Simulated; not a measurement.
## Energy, volume and coordination in Be₆S

All numbers below come from an electronic-structure code, DFT PBE, scalar-relativistic, plane waves, PAW. All cells share a 420 eV cutoff and Γ-centred k meshes spaced about 0.3 Å⁻¹ or finer (0.25 for metals, 2π included). No spin polarisation.

All energies are static (0 K, no zero-point motion). Rows are sorted by volume; energies count from the lowest form computed. Coordination counts Be atoms around S (those within 1.25 times the shortest such distance or 1.15 times the sum of covalent radii; a plus sign parts nearer from farther groups; the shortest distance is added where it is long for a bond).

```tsv
row	form	source	atoms	coordination	V (Å³/atom)	gap on mesh (eV)	ΔE (meV/atom)
1	P4/mmm	invented	7	S 8 from 2.4 Å	9.7	0	?
2	I4/mmm	invented	7	S 8 from 2.4 Å	9.8	0	0
3	P-31m	invented	7	S 6	10.4	0	91
4	R-3	invented	7	S 6	10.4	0	104
5	P31m	invented	7	S 3+1	11.2	0	8
```

The cell of row 1:

```xyz
7
Lattice="3.2480 0.0000 0.0000 0.0000 3.2480 0.0000 0.0000 0.0000 6.4495" Properties=species:S:1:pos:R:3 pbc="T T T"
Be    0.0000    1.6240    4.7077
Be    1.6240    0.0000    4.7077
Be    0.0000    1.6240    1.7418
Be    1.6240    0.0000    1.7418
Be    0.0000    0.0000    3.2248
Be    1.6240    1.6240    3.2248
S     0.0000    0.0000    0.0000
```

Question: How far above the lowest form does the open row lie?

Answer: 20 meV/atom, which puts it above row 5 and below row 3. Counting Be atoms around S, row 1 and the lowest form (row 2) both have S 8 from 2.4 Å.

An observed structure of this formula, if there is one, may be missing.

For metals, differences of a few meV/atom aren't resolved. The zero gap of P31m may come from the functional, which often closes small gaps, or the cell may be a true semimetal. Cells relaxed within their symmetry can be saddle points. Some candidate types were left out of the draw beforehand, so a known form may be missing.

Time and hardware: 10 of the runs behind this (PBE cell relaxation; inputs of 7 atoms) needed 18 s to 2.5 min of wall time each (median 62 s), on one thread of Intel Xeon at 2.5 GHz (Skylake/Cascade Lake). Launch command: `dft run input.yaml --threads 1 --pin off --max-ram 2560MiB --backend cpu --events-out ev --progress --plain --runs-dir out`. The hosts were shared, and the program was a development build.
